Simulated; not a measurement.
Theory: DFT PBE, scalar-relativistic, plane waves, PAW. All cells share a 420 eV cutoff and Γ-centred k meshes spaced at most about 0.3 Å⁻¹ (about 0.25 or finer for metals, 2π included). No spin polarisation.

Each guess is relaxed in cell and atoms at zero pressure, on a coarse mesh first where it starts far from rest and then on a converged one. The steps can't lower the symmetry of the start, but it can rise. Energies are static (0 K, no zero-point motion).

Two unrelaxed guesses for Zn₂SiN₂:

A.

```xyz
5
Lattice="2.8137 0.0000 0.0000 -1.4068 2.4367 0.0000 0.0000 0.0000 8.0544" Properties=species:S:1:pos:R:3 pbc="T T T"
Zn    0.0000    1.6245    4.9738
Zn    1.4069    0.8122    3.0806
Si    0.0000    0.0000    4.0272
N     0.0000    1.6245    1.6129
N     1.4069    0.8122    6.4415
```

B.

```xyz
5
Lattice="3.3577 0.0000 0.0000 -1.6788 2.9078 0.0000 0.0000 0.0000 5.9332" Properties=species:S:1:pos:R:3 pbc="T T T"
Zn    1.6788    0.9693    4.2158
Zn    0.0000    1.9386    1.7174
Si    0.0000    0.0000    0.0000
N     1.6788    0.9693    2.2232
N     0.0000    1.9386    3.7100
```

Task: Where do they end, and which end is lower?

Result: A ends lower, by 0.74 eV/atom. A: P-3m1 at 11.0 Å³/atom → P-3m1 at 10.2 Å³/atom; B: P-3m1 at 11.6 Å³/atom → P-3m1 at 12.2 Å³/atom. Counting N atoms around Si and Zn (those within 1.25 times the shortest such distance or 1.15 times the sum of covalent radii; a plus sign parts nearer from farther groups; the shortest distance is added where it is long for a bond), the end of A has Zn 3, Si 6 and the end of B has Zn 3+1, Si 6 from 2.5 Å. End of A. Conventional cell: a = 2.839 Å, c = 7.278 Å. Around Zn lie 3 N at 2.27 Å; Si has 6 N at 1.92 Å; N has 3 Si at 1.92 Å and 3 Zn at 2.27 Å. End of B. Conventional cell: a = 3.443 Å, c = 5.931 Å. Around Zn lie 3 N at 2.05 Å, 1 N at 2.37 Å, 3 Zn at 2.73 Å and 3 Si at 2.84 Å; Si is surrounded by 6 N at 2.51 Å and 6 Zn at 2.84 Å; N is surrounded by 3 Zn at 2.05 Å, 1 Zn at 2.37 Å and 3 Si at 2.51 Å.

Ends held by symmetry can be saddle points. Neither end is the lowest form computed: that has space group R-3m (No. 166) and lies 84 meV/atom below the better end. Some candidate types were left out of the draw beforehand, so a known form may be missing.
